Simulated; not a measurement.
**73Ge NMR of the central transition in ThGeO₄**

Cell: a refined structure from the COD, its atoms then relaxed with PBE in this cell.

Space group I4_1/amd:1 (No. 141); a = 7.2300, c = 6.5390 Å.

```
site  Wyckoff  site symmetry       x       y       z
  Th       4a           -4m2  0.0000  0.0000  0.0000
  Ge       4b           -4m2  0.0000  0.0000  0.5000
   O      16h            .m.  0.0000  0.1835  0.3217
```

One atom of each set is listed; the run and its k-mesh use a cell of 12 atoms with edges of 6.07, 6.07, 6.07 Å.

The numbers come from a DFT calculation (r2SCAN, plane waves and PAW, scalar-relativistic, 500 eV cutoff, Γ-centred 5×5×5 k-points, Fermi–Dirac smearing 0.02 eV).

73Ge has I = 9/2 and Q = -196.0 mb (Pyykkö 2018); at 16.4 T its Larmor frequency is ν₀ = 24.4 MHz. Only the quadrupole interaction is simulated: positions count from each site's isotropic chemical shift, and shift anisotropy, dipolar and J coupling are left out.

Q: Simulate the second-order pattern (static powder, Gaussian broadening 10 kHz) of site Ge (4 O at 1.77 Å).

A: The calculation gives C_Q = 26.6 MHz and η = 0.00, so ν_Q = 1.11 MHz and the centre of gravity lies at -1651 ppm (-40.3 kHz).

```csv
offset (kHz),height
-148.2,0
-142.2,12
-136.1,69
-130.0,100
-123.9,73
-117.8,56
-111.7,47
-105.6,42
-99.5,39
-93.4,36
-87.3,34
-81.2,32
-75.1,31
-69.0,30
-62.9,29
-56.8,29
-50.7,28
-44.7,28
-38.6,27
-32.5,27
-26.4,27
-20.3,27
-14.2,27
-8.1,27
-2.0,25
4.1,22
10.2,21
16.3,22
22.4,23
28.5,24
34.6,25
40.7,27
46.8,30
52.8,33
58.9,39
65.0,52
71.1,71
77.2,49
83.3,9
89.4,0
```

An axis of threefold or higher order runs through Ge, so V_zz lies along it and η is zero.

The largest force is 0.5 eV/Å, so the atoms aren't at the calculated equilibrium and relaxing them would move these values.

The run took 37 s of wall time (37 s of CPU time) and 0.99 GiB at its peak, on 1 thread of Intel Xeon Platinum 8259CL CPU @ 2.50GHz (Skylake/Cascade Lake) (x86_64; 4 cores open to the job, memory cap 3.0 GiB, no GPU), a shared host with a load of 0.2 a core.
